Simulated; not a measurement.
# Slab bands of 1T-BiTeI, 3 layers

Aim: the slab bands of 1T-BiTeI, 3 layers, with their weight on the outer layers.

Calculated with an electronic-structure code; plane-wave DFT, PBE-D3(BJ), built-in PAW, in the first sound run; inputs show where later runs differ.

### Step 1. The structure

The cell holds 9 atoms: 3 I, 3 Bi and 3 Te. Its edges and angles: a = 4.377 Å, b = 4.377 Å, c = 63.577 Å, α = 90.0°, β = 90.0°, γ = 120.0°. Vacuum lies along c.

### Step 2. Relaxation

The starting cell is a guess, so the in-plane lattice and the atoms are relaxed first, with the slab cut off from its images along the normal.

The input, input.yaml:

```yaml
crystal:
  lattice:
    - [4.37725, 0.0, 0.0]
    - [-2.188625, 3.7908096987, 0.0]
    - [0.0, 0.0, 63.5769444154]
  atoms:
    - { symbol: I, position: [0.6666666667, 0.3333333333, 0.3719901958] }
    - { symbol: Bi, position: [0.0, 0.0, 0.3984944984] }
    - { symbol: Te, position: [0.3333333333, 0.6666666667, 0.4227263261] }
    - { symbol: I, position: [0.6666666667, 0.3333333333, 0.4746319349] }
    - { symbol: Bi, position: [0.0, 0.0, 0.5011362375] }
    - { symbol: Te, position: [0.3333333333, 0.6666666667, 0.5253680651] }
    - { symbol: I, position: [0.6666666667, 0.3333333333, 0.5772736739] }
    - { symbol: Bi, position: [0.0, 0.0, 0.6037779765] }
    - { symbol: Te, position: [0.3333333333, 0.6666666667, 0.6280098042] }
  periodic: [true, true, false]
kpoints:
  mp_grid: { grid: [12, 12, 1] }
hamiltonian:
  xc: pbe
  dispersion: d3bj
scf:
  occupations: { method: fermi_dirac, width: 0.1 }
  convergence: { dr2_threshold: 1.0e-09 }
relax:
  f_tol: 0.01
  max_steps: 60
  cell: {}
output:
  write_potential: true
  write_density: true
  volumetric_format: npy
```

Launch:

```console
> dft run input.yaml --threads 4 --pin off --max-ram 12288MiB --backend cpu --events-out ev --progress --plain --runs-dir out
```

Numbers of over 12 decimals in the logs are rounded to 6 here.

Log:

```text
Warning: relax.cell: scf.convergence.dr2_threshold = 1e-9 eV is looser than the 1.30344522303e-10 eV advised for a relaxation that steers and ends on the stress (1e-10 eV for each atom of the cell: 9, times the square of relax.cell.stress_2d_tol = 0.05 N/m over 26.3 Å (the atoms' height at the walk's start and 5 Å past either face), 1.903e-2 GPa, over a crystal's default 0.05). What an SCF threshold leaves in a stress goes as its square root, and in the free energy as the threshold itself, and one threshold admits the most on a small cell: [figures from the program's tests cut] Set scf.convergence.dr2_threshold to 1.30344522303e-10 eV or tighter. [rest of the remark cut]
Engine: dft, aarch64-unknown-linux-gnu
Pseudopotentials: kind: paw
Pseudopotential: I, paw, valence charge 17, recommended cutoff 420 eV (normal), I.paw
Pseudopotential: Bi, paw, valence charge 15, recommended cutoff 420 eV (normal), Bi.paw
Pseudopotential: Te, paw, valence charge 16, recommended cutoff 420 eV (normal), Te.paw
Functional definition: PBE
  parameter kappa = 0.804
  parameter beta = 0.066725
  exchange = pbe_x(kappa = kappa, mu = beta*pi^2/3)
  correlation = pbe_c(beta = beta)
Crystal: 9 atoms, lattice volume = 1054.953 Å³
Basis set: ecut = 420 eV, 20787 PW (Γ), exchange–correlation on 60×60×864 points (8 copies of the dense FFT grid, shifted against one another)
Bands: 87, of which v1, the nominal top of the filled ones, is band 72 counted from 1 (71 counted from 0)
Symmetry: 6 space group operations
Space group: P3m1 (ITA 156), of the structure as read, at distance tolerance 1.0e-4 Å
k-points: 19 of 144 (time reversal used)
Non-local potential: I, projectors of the file, l = 0: 2, l = 1: 2, l = 2: 2, l = 3: 2
Non-local potential: Bi, projectors of the file, l = 0: 2, l = 1: 2, l = 2: 2, l = 3: 2
Non-local potential: Te, projectors of the file, l = 0: 2, l = 1: 2, l = 2: 2, l = 3: 2
PAW form: soft (Blöchl's): semilocal exchange-correlation on the pseudo side does not see the compensation charge
PAW one-centre angular grid: I, 590 points (default); XC on 64 Gauss nodes
PAW one-centre angular grid: Bi, 590 points (default); XC on 64 Gauss nodes
PAW one-centre angular grid: Te, 590 points (default); XC on 64 Gauss nodes
Initial density: superposition of atomic densities (neutral atoms: chi_scale 0, normalization atom), corrected by the library's trained network
Initial wavefunctions: pseudopotential atomic-orbital guess
Functional: x = pbe(κ = 0.804, μ = 0.219515), c = pbe(β = 0.066725)
SCF iter   1: F=—  HF=-80673.325656 eV  |F-HF|=—  |Δ(HF+E_count)|=         —  Δρ=1.25e-3  dr2=7.19e-1  ethr=1.77e-3  ⟨swp⟩=16.9  Hψ=10884  notcnv=0  defer=26
preconditioner: auto → LDOS  [insulator: Δε(μ)=0.339 eV  Ē_g=9.267 eV  σ=0.100 eV  W_gap=0.60  n_scr=164 (ndim 8)  ℏωp=8.4 eV  f_vac=0.688  D(μ)=0.23/eV (n_scr^D=4)  ε∞_Penn≈1.8  β→1.0]
SCF iter   2: F=—  HF=-80673.864838 eV  |F-HF|=—  |Δ(HF+E_count)|=   5.39e-1  Δρ=6.16e-3  dr2=6.35e0  ethr=4.99e-4  ⟨swp⟩=5.5  Hψ=3722  notcnv=0  defer=64  recentre
SCF iter   3: F=—  HF=-80673.294122 eV  |F-HF|=—  |Δ(HF+E_count)|=   5.71e-1  Δρ=9.19e-4  dr2=2.20e-1  ethr=4.99e-4  ⟨swp⟩=5.0  Hψ=4710  notcnv=0  defer=55
SCF iter   4: F=—  HF=-80673.279148 eV  |F-HF|=—  |Δ(HF+E_count)|=   1.50e-2  Δρ=6.42e-4  dr2=7.97e-2  ethr=1.52e-4  ⟨swp⟩=2.8  Hψ=2537  notcnv=0  defer=50
SCF iter   5: F=—  HF=-80673.272131 eV  |F-HF|=—  |Δ(HF+E_count)|=   7.02e-3  Δρ=1.88e-4  dr2=3.63e-3  ethr=5.54e-5  ⟨swp⟩=2.5  Hψ=2343  notcnv=0  defer=48
SCF iter   6: F=—  HF=-80673.271745 eV  |F-HF|=—  |Δ(HF+E_count)|=   3.85e-4  Δρ=1.58e-4  dr2=3.42e-3  ethr=2.52e-6  ⟨swp⟩=2.9  Hψ=2743  notcnv=0  defer=50
SCF iter   7: F=—  HF=-80673.271464 eV  |F-HF|=—  |Δ(HF+E_count)|=   2.82e-4  Δρ=9.23e-5  dr2=3.92e-4  ethr=2.38e-6  ⟨swp⟩=1.8  Hψ=1900  notcnv=0  defer=52
SCF iter   8: F=—  HF=-80673.271437 eV  |F-HF|=—  |Δ(HF+E_count)|=   2.63e-5  Δρ=4.17e-5  dr2=3.42e-5  ethr=2.72e-7  ⟨swp⟩=2.2  Hψ=1950  notcnv=0  defer=52
SCF iter   9: F=—  HF=-80673.271456 eV  |F-HF|=—  |Δ(HF+E_count)|=   1.85e-5  Δρ=1.77e-5  dr2=3.34e-6  ethr=2.38e-8  ⟨swp⟩=2.8  Hψ=3025  notcnv=0  defer=52
SCF iter  10: F=—  HF=-80673.271858 eV  |F-HF|=—  |Δ(HF+E_count)|=   4.02e-4  Δρ=7.18e-6  dr2=6.87e-7  ethr=2.32e-9  ⟨swp⟩=3.0  Hψ=3222  notcnv=0  defer=55
SCF iter  11: F=—  HF=-80673.271858 eV  |F-HF|=—  |Δ(HF+E_count)|=   2.23e-7  Δρ=1.69e-6  dr2=6.23e-8  ethr=4.77e-10  ⟨swp⟩=3.1  Hψ=2648  notcnv=0  defer=55
SCF iter  12: F=—  HF=-80673.271858 eV  |F-HF|=—  |Δ(HF+E_count)|=   4.05e-9  Δρ=7.84e-7  dr2=8.36e-9  ethr=4.33e-11  ⟨swp⟩=3.3  Hψ=2820  notcnv=0  defer=55
SCF iter  13: F=—  HF=-80673.271858 eV  |F-HF|=—  |Δ(HF+E_count)|=   2.37e-9  Δρ=3.57e-7  dr2=1.73e-9  ethr=5.81e-12  ⟨swp⟩=3.2  Hψ=2957  notcnv=0  defer=55
SCF iter  14: F=—  HF=-80673.271858 eV  |F-HF|=—  |Δ(HF+E_count)|=   2.97e-9  Δρ=1.43e-7  dr2=2.06e-9  ethr=1.00e-12  ⟨swp⟩=11.2  Hψ=11388  notcnv=0
SCF iter  15: F=-80673.271858 eV  HF=-80673.271858 eV  |F-HF|=1.75e-9  |Δ(HF+E_count)|=  3.93e-10  Δρ=8.27e-8  dr2=5.89e-10  ethr=1.00e-12  ⟨swp⟩=8.3  Hψ=10141  notcnv=0
SCF 1 converged in 15 iterations: F = -80673.271858 eV  dr2 = 5.89e-10
  greatest PAW one-centre occupation: 0.999 electrons in one spin orbital (limit 2), on the I atom at site 3 (counted from 0), in its partial waves of l = 2
relax step   1: F+E_penalty+E_count = -80673.27185804 eV  Δ(F+E_penalty+E_count) = +0.000e0 eV  max|allowed force component| = 1.886e0 eV/Å  Δτ_max = 0.0000 Å  P = +10.761 N/m  Ω = 1054.953 Å³  fix = [c, alpha, beta]  reactions: c +0.000 N/m  (15 SCF iters, accepted)
Crystal: 9 atoms, lattice volume = 1073.170 Å³
Basis set: ecut = 420 eV, 21135 PW (Γ), exchange–correlation on 60×60×864 points (8 copies of the dense FFT grid, shifted against one another)
Initial density: handed on by an earlier stage of this run
Initial wavefunctions: those handed on with the density
iter 1 solved again at ethr=3.60e-4 eV; its pass at ethr=3.10e-3 eV (dr2=5.18e-1 eV) is discarded
SCF iter   1: F=—  HF=-80674.491496 eV  |F-HF|=—  |Δ(HF+E_count)|=         —  Δρ=2.78e-3  dr2=5.24e-1  ethr=3.60e-4  ⟨swp⟩=2.7  Hψ=9776  notcnv=0  defer=1
preconditioner: auto → Resta (q_TF=auto, 1.952 Å⁻¹)  ε∞=1.9  [insulator: Δε(μ)=0.984 eV  Ē_g=8.977 eV  σ=0.100 eV  W_gap=0.97  n_scr=164 (ndim 8)  ℏωp=8.3 eV  f_vac=0.682  D(μ)=0.01/eV (n_scr^D=0)  ε∞_Penn≈1.9  vacuum switching on, ρ_ref=5.8e-3 e/Å³]
SCF iter   2: F=—  HF=-80674.803044 eV  |F-HF|=—  |Δ(HF+E_count)|=   3.12e-1  Δρ=4.24e-3  dr2=1.51e1  ethr=3.60e-4  ⟨swp⟩=5.8  Hψ=4727  notcnv=0  defer=51  recentre
[...]
SCF 3 converged in 16 iterations: F = -80674.565742 eV  dr2 = 2.87e-10
relax step   3: F+E_penalty+E_count = -80674.56574213 eV  Δ(F+E_penalty+E_count) = -1.227e-1 eV  max|allowed force component| = 1.492e-1 eV/Å  Δτ_max = 0.1940 Å  P = -0.149 N/m  Ω = 1057.671 Å³  energy of the carried Pulay correction = -1.361e-4 eV  fix = [c, alpha, beta]  reactions: c -0.000 N/m  (16 SCF iters, accepted)
[...]
relax step   4: F+E_penalty+E_count = -80674.59010142 eV  Δ(F+E_penalty+E_count) = -2.436e-2 eV  max|allowed force component| = 2.212e-2 eV/Å  Δτ_max = 0.1718 Å  P = -0.233 N/m  Ω = 1048.288 Å³  energy of the carried Pulay correction = +3.352e-4 eV  fix = [c, alpha, beta]  reactions: c -0.000 N/m  (15 SCF iters, accepted)
[...]
relax step   5: F+E_penalty+E_count = -80674.59393686 eV  Δ(F+E_penalty+E_count) = -3.835e-3 eV  max|allowed force component| = 1.134e-2 eV/Å  Δτ_max = 0.0589 Å  P = +0.038 N/m  Ω = 1041.027 Å³  energy of the carried Pulay correction = +7.029e-4 eV  fix = [c, alpha, beta]  reactions: c +0.000 N/m  (12 SCF iters, accepted)
[...]
relax step   6: F+E_penalty+E_count = -80674.59502344 eV  Δ(F+E_penalty+E_count) = -1.087e-3 eV  max|allowed force component| = 4.189e-3 eV/Å  Δτ_max = 0.0502 Å  P = +0.046 N/m  Ω = 1038.684 Å³  energy of the carried Pulay correction = +8.220e-4 eV  fix = [c, alpha, beta]  reactions: c +0.000 N/m  (12 SCF iters, accepted)
Initial wavefunctions: pseudopotential atomic-orbital guess (no wavefunctions were taken with the density)
iter 1 solved again at ethr=1.51e-6 eV; its pass at ethr=3.10e-3 eV (dr2=2.17e-3 eV) is discarded
SCF iter   1: F=—  HF=-80674.593836 eV  |F-HF|=—  |Δ(HF+E_count)|=         —  Δρ=9.60e-6  dr2=2.11e-7  ethr=1.51e-6  ⟨swp⟩=5.3  Hψ=16046  notcnv=0
eigensolver tolerance schedule: the retry pair's looser diagonalisation over-reported the residual by 10282.72 of it (diagonalisation noise at an unbounded share of the residual, at the tolerance the schedule requests for it); recorded, not acted on — ethr = c·dr2/N_el stays at c = 1.0e-1
preconditioner: auto → Resta (q_TF=auto, 1.963 Å⁻¹)  ε∞=1.9  [insulator: Δε(μ)=0.860 eV  Ē_g=8.833 eV  σ=0.100 eV  W_gap=0.96  n_scr=164 (ndim 8)  ℏωp=8.5 eV  f_vac=0.668  D(μ)=0.03/eV (n_scr^D=0)  ε∞_Penn≈1.9  vacuum switching on, ρ_ref=5.7e-3 e/Å³]
SCF iter   2: F=—  HF=-80674.594239 eV  |F-HF|=—  |Δ(HF+E_count)|=   4.03e-4  Δρ=4.55e-6  dr2=2.20e-7  ethr=1.47e-10  ⟨swp⟩=5.8  Hψ=6120  notcnv=0
SCF iter   3: F=—  HF=-80674.594240 eV  |F-HF|=—  |Δ(HF+E_count)|=   1.81e-7  Δρ=3.29e-6  dr2=2.45e-6  ethr=1.47e-10  ⟨swp⟩=3.2  Hψ=3266  notcnv=0  recentre
SCF iter   4: F=—  HF=-80674.594240 eV  |F-HF|=—  |Δ(HF+E_count)|=   1.49e-7  Δρ=1.19e-6  dr2=2.73e-8  ethr=1.47e-10  ⟨swp⟩=2.5  Hψ=2117  notcnv=0
SCF iter   5: F=—  HF=-80674.594240 eV  |F-HF|=—  |Δ(HF+E_count)|=   3.00e-9  Δρ=6.02e-7  dr2=9.04e-9  ethr=1.89e-11  ⟨swp⟩=2.4  Hψ=2296  notcnv=0
SCF iter   6: F=—  HF=-80674.594240 eV  |F-HF|=—  |Δ(HF+E_count)|=  2.91e-10  Δρ=3.91e-7  dr2=2.88e-9  ethr=6.28e-12  ⟨swp⟩=2.2  Hψ=2067  notcnv=0
SCF iter   7: F=-80674.594240 eV  HF=-80674.594240 eV  |F-HF|=9.60e-10  |Δ(HF+E_count)|=  1.89e-10  Δρ=1.88e-7  dr2=4.22e-10  ethr=1.00e-12  ⟨swp⟩=19.4  Hψ=13505  notcnv=0
SCF 7 converged in 7 iterations: F = -80674.594240 eV  dr2 = 4.22e-10
relax step   7: F+E_penalty+E_count = -80674.59423953 eV  Δ(F+E_penalty+E_count) = +7.839e-4 eV  max|allowed force component| = 4.223e-3 eV/Å  Δτ_max = 0.0000 Å  P = +0.043 N/m  Ω = 1038.684 Å³  fix = [c, alpha, beta]  reactions: c +0.000 N/m  stress off target by 4.31e-2 N/m on what of the cell is left free  SCF on the basis re-selected at this cell (its energy is not comparable with the rows above)  (7 SCF iters)
basis re-selected at this cell: Δ(F+E_penalty+E_count) = +7.839e-4 eV, ΔP = -0.003 N/m vs the last step (what re-selecting the basis moved, of the pressure what is left beyond the Pulay correction that the steps carried, after the strain that the cell walked since its last selection, with what the two solves' SCF thresholds leave and, on support functions, any second-order correction that the steps lacked; it is no m [...]
WARN: The output density's exchange-correlation potential varies sharply where the density is thin. Do not read a vacuum level from v_tot or v_xc, or from such a field of the output density. On a cell that repeats whose density bears no net charge and no dipole along the vacuum's axis use v_es (v_loc + v_h of the components); under efield.dipole_correction with no amplitude use v_es + v_field, which holds any externa [...]
SCF converged after 7 iterations
Free energy (F): -80674.594240 eV
Harris-Foulkes:  -80674.594240 eV  (|F-HF|=9.60e-10)
Internal energy: -80674.592262 eV  (E = F + TS)
E sigma→0 (E₀):  -80674.593251 eV
Entropy (-TS):   -0.001978 eV (-0.220 meV/atom)
Fermi energy:    -4.752353 eV
--- Per-component energies (eV) ---
  E_band       = -4153.698192
  E_kinetic    = 2010.167734
  E_local      = -1066345.632097  (includes V_loc(G=0)·N_el)
  E_nonlocal   = 480.140412
  E_hartree    = 532038.143733
  E_xc         = -1211.833934
  E_vxc        = -1131.183868  (∫ρ·V_xc dr)
  E_paw        = -60421.798943  (= ΣΔE_a)
  E_vpaw       = -3243.474437  (= ΣTr[D̂ρ^β])
  E_aug_tail   = -0.001865  (compensation charges beyond the density's cutoff)
  E_ewald      = 512779.351797
  E_disp       = -3.129098  (pairwise vdW)
  E_smearing   = -0.001978  (= −TS)
  E_closure    = -0.000000  (closes the sum)
  Σ components = -80674.594240   (vs F -80674.594240, Δ=0.00e0)
--- Forces (eV/Å), atoms counted from 1 ---
  atom   1  I      0.00000000     0.00000000    -0.00158943
  atom   2  Bi    -0.00000000     0.00000000    -0.00249121
  atom   3  Te     0.00000000    -0.00000000     0.00130850
  atom   4  I      0.00000000     0.00000000    -0.00068679
  atom   5  Bi    -0.00000000     0.00000000    -0.00138824
  atom   6  Te     0.00000000    -0.00000000     0.00203942
  atom   7  I      0.00000000     0.00000000     0.00022491
  atom   8  Bi    -0.00000000     0.00000000    -0.00164070
  atom   9  Te     0.00000000    -0.00000000     0.00422282
  max |Σ_I F_I| component: 7.16e-7 eV/Å
--- 2D stress c σ (N/m, compression-positive) ---
        0.043131       0.000000       0.000000
        0.000000       0.043131       0.000000
        0.000000       0.000000       0.000000
  P = ½ c Tr σ = 0.0431 N/m
--- Band table (eV; the first three rows and the last of 19) ---
  k-point 0: bands = [... 68 lower, -5.9465, -5.7423, -5.7423, -5.4344, -4.4219, -4.0005, -3.8818, -3.8818, ... 11 higher]
  k-point 1: bands = [... 68 lower, -5.9906, -5.7432, -5.6831, -5.2947, -4.2563, -3.8901, -3.7720, -3.7158, ... 11 higher]
  k-point 2: bands = [... 68 lower, -6.1191, -5.7870, -5.7840, -5.3456, -4.1209, -3.6298, -3.5207, -3.3133, ... 11 higher]
  k-point 18: bands = [... 68 lower, -6.4254, -6.3911, -6.2874, -5.8413, -3.5333, -2.9955, -2.8334, -2.6025, ... 11 higher]
  the weakly bound empty levels are not read free of the cell's end (no_gap_told)
--- Relaxed structure (6 steps of the walk, 6 accepted, 1 SCFs on fresh bases) ---
  F+E_penalty+E_count = -80674.59423953 eV   max|allowed force component| = 4.223e-3 eV/Å   (the final SCF, on the basis selected at the relaxed cell)
  cell:  # Å, volume = 1038.6842 Å³
    - [4.343368, 0.0, 0]
    - [-2.171684, 3.761467, 0]
    - [0, 0, 63.5769444154]
  atoms:
    - { symbol: I, position: [0.666667, 0.333333, 0.361560] }
    - { symbol: Bi, position: [0, 0, 0.394318] }
    - { symbol: Te, position: [0.333333, 0.666667, 0.421510] }
    - { symbol: I, position: [0.666667, 0.333333, 0.469526] }
    - { symbol: Bi, position: [0, 0, 0.502253] }
    - { symbol: Te, position: [0.333333, 0.666667, 0.529384] }
    - { symbol: I, position: [0.666667, 0.333333, 0.577407] }
    - { symbol: Bi, position: [0, 0, 0.610145] }
    - { symbol: Te, position: [0.333333, 0.666667, 0.637304] }
```

Wall time 11 min (4 threads of Arm Neoverse V1, shared host); peak memory 3 GiB; 42 min of CPU time.

Relaxation path:

```csv
step,energy less that of the first step (eV),largest force component (eV/Å),volume (Å³)
1,0.0000,1.8859,1054.95
2,-1.1712,0.5572,1073.17
3,-1.2939,0.1492,1057.67
4,-1.3182,0.0221,1048.29
5,-1.3221,0.0113,1041.03
6,-1.3232,0.0042,1038.68
7*,-1.3224,0.0042,1038.68
```

Relaxation steps marked * repeat the geometry before them on a plane-wave basis chosen anew for their cell, so energy and pressure can jump there.

Forces are held to the 6 operations that the run works with; a distortion that breaks them can't arise in this run.

```csv
cell as run,before,after,change
a (Å),4.377,4.343,-0.8 %
b (Å),4.377,4.343,-0.8 %
```

The atoms that moved most (Å, along periodic axes as changes of fractional coordinates times the final cell, across vacuum about the mean position):

```csv
atom,dx,dy,dz,length
I1,0.000,0.000,-0.663,0.663
Te9,0.000,0.000,0.591,0.591
Bi8,0.000,0.000,0.405,0.405
I4,0.000,0.000,-0.325,0.325
Bi2,0.000,0.000,-0.266,0.266
Te6,0.000,0.000,0.255,0.255
Te3,0.000,0.000,-0.077,0.077
Bi5,0.000,0.000,0.071,0.071
```

This step gave:

- energy at zero smearing: -80674.5933 eV

The lattice constant a goes from 4.377 to 4.343 Å.

[end of part 1 of 3]

[Logs are printed without paths, hosts, clocks, repeated set-up lines and the standing remarks that a program may print on its own settings, such as how far it seeks lower states.]

[Hosts, paths, dates, database ids (printed as entryN), source tags and the programs' standing remarks are cut or masked in the printed files.]

[Maps of the electrostatic potential energy from the program leave out the sawtooth potential of an applied field or a dipole correction, so their vacuum need not be flat; planar profiles and work functions include it.]
